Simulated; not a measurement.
# Field gradients at the nuclei in Mo3Se4

The cell is a COD entry, its atoms then relaxed with PBE in this cell.

```yaml
crystal:
  lattice:
    - [4.77250, 2.75540, 3.73667]
    - [-4.77250, 2.75540, 3.73667]
    - [0.00000, -5.51081, 3.73667]
  atoms:
    - { symbol: Mo, position: [0.22326, 0.41396, 0.54604] }
    - { symbol: Mo, position: [0.54604, 0.22326, 0.41396] }
    - { symbol: Mo, position: [0.41396, 0.54604, 0.22326] }
    - { symbol: Mo, position: [0.77674, 0.58604, 0.45396] }
    - { symbol: Mo, position: [0.45396, 0.77674, 0.58604] }
    - { symbol: Mo, position: [0.58604, 0.45396, 0.77674] }
    - { symbol: Se, position: [0.37954, 0.12711, 0.74753] }
    - { symbol: Se, position: [0.74753, 0.37954, 0.12711] }
    - { symbol: Se, position: [0.12711, 0.74753, 0.37954] }
    - { symbol: Se, position: [0.62046, 0.87289, 0.25247] }
    - { symbol: Se, position: [0.25247, 0.62046, 0.87289] }
    - { symbol: Se, position: [0.87289, 0.25247, 0.62046] }
    - { symbol: Se, position: [0.21379, 0.21379, 0.21379] }
    - { symbol: Se, position: [0.78621, 0.78621, 0.78621] }
```

Sites (sets of like atoms) are named by element and the number of their first atom in this list.

All values are calculated (DFT, r2SCAN, plane waves and PAW, scalar-relativistic, 500 eV cutoff, Γ-centred 6×6×6 k-points, Fermi–Dirac smearing 0.05 eV), not measured.

C_Q = eQV_zz/h, which is 24.18 MHz for Q = 1 b and V_zz = 10²¹ V/m²; η = (V_xx − V_yy)/V_zz.

⁹⁵Mo: I = 5/2, Q = -22.00 mb. Nuclear quadrupole moments: year-2017 set (Pyykkö).

**Question.** Give the quadrupolar parameters of the distinct sites.

**Answer.** 

```
site  atoms (order as listed)                                    first shell  V_zz (10²¹ V/m²)     η  C_Q (MHz)
  Mo         1, 2, 3, 4, 5, 6  5 Se at 2.54–2.61 Å; also 4 Mo at 2.68–2.83 Å              3.58  0.66      -1.90
 Se7      7, 8, 9, 10, 11, 12                            4 Mo at 2.54–2.61 Å             -9.22  0.73          –
Se13                   13, 14                                 3 Mo at 2.55 Å             -3.57  0.00          –
```

An axis of threefold or higher order runs through Se13, so V_zz lies along it and η is zero.

Se has no stable isotope with a ground-state quadrupole moment in the table, so no C_Q is given.

The largest force is 0.4 eV/Å, so the atoms aren't at the calculated equilibrium and relaxing them would move these values. With no gap above 0.1 eV, as in a metal, the gradients can converge slowly in k. Without spin–orbit coupling (the program notes it for Mo) the gradients can shift by some per cent, and by up to a factor of two, as the program warns.

The run behind this (14 atoms in its input) took 63 s on 4 threads of Intel Xeon Platinum 8259CL (Skylake/Cascade Lake), with a peak memory of 2.8 GiB. Command: `dft run input.yaml --threads 4 --pin off --max-ram 8192MiB --backend cpu --events-out ev --progress --plain --runs-dir out`. The host was shared with other jobs. The program was a development build.
